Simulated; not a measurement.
The system is TiTe.

```xyz
2
Lattice="0.0000 3.3106 3.3106 3.3106 0.0000 3.3106 3.3106 3.3106 0.0000" Properties=species:S:1:pos:R:3 pbc="T T T"
Ti    0.0000    0.0000    0.0000
Te    1.6553    1.6553    1.6553
```

The cell comes from a database or a generator and needn't be the stable form of this composition.

| Item | Value |
| --- | --- |
| Program | unnamed code |
| Task | relaxation of cell and atoms |
| Functional | HSEsol |
| Potentials or basis | built-in PAW |
| Cutoff | 420 eV (not typed: the program's choice for these potentials) |
| k mesh | 4 × 4 × 4 |
| Occupations | fermi-dirac, width 0.05 eV |
| Spin | no spin polarisation |

At the start: volume 36.28 Å³/atom.

**Question.** How do energy, volume and symmetry change on relaxing?

**Answer.** It ends after 6 steps and the volume is 28.95 Å³/atom (-20.2 %); space group F-43m (No. 216, to 0.05 Å).

Step by step:
| step | energy change (eV) | largest force (eV/Å) | volume (Å³) |
| --- | --- | --- | --- |
| 1 | 0.0000 | 0.0000 | 72.57 |
| 2 | -0.4388 | 0.0000 | 62.46 |
| 3 | -0.4872 | 0.0000 | 55.86 |
| 4 | -0.5016 | 0.0000 | 58.15 |
| 5 | -0.5019 | 0.0000 | 57.91 |
| 6 | -0.4995 | 0.0000 | 57.91 |

Final structure:
```
CELL_PARAMETERS angstrom
0.00000 3.07068 3.07068
3.07068 0.00000 3.07068
3.07068 3.07068 0.00000
ATOMIC_POSITIONS crystal
Ti 0.00000 0.00000 0.00000
Te 0.25000 0.25000 0.25000
```

Caveat: the k mesh is coarse (spacing up to 0.41 Å⁻¹), so the values aren't converged, least of all with exact exchange; the volume moved by over 15 %; the plane-wave basis is chosen anew once the cell has moved, so the energies of steps on either side of that aren't comparable; the PAW data sets come from PBE, with cores solved anew for the run's functional, which leaves a small shift of forces and pressure.

The HSEsol cell relaxation behind this (2 atoms in its input) took 49 s (wall time) on one NVIDIA H100 GPU, with 2 threads of AMD EPYC 7R13 (Zen 3). The host was shared with other jobs. The program was a development build.
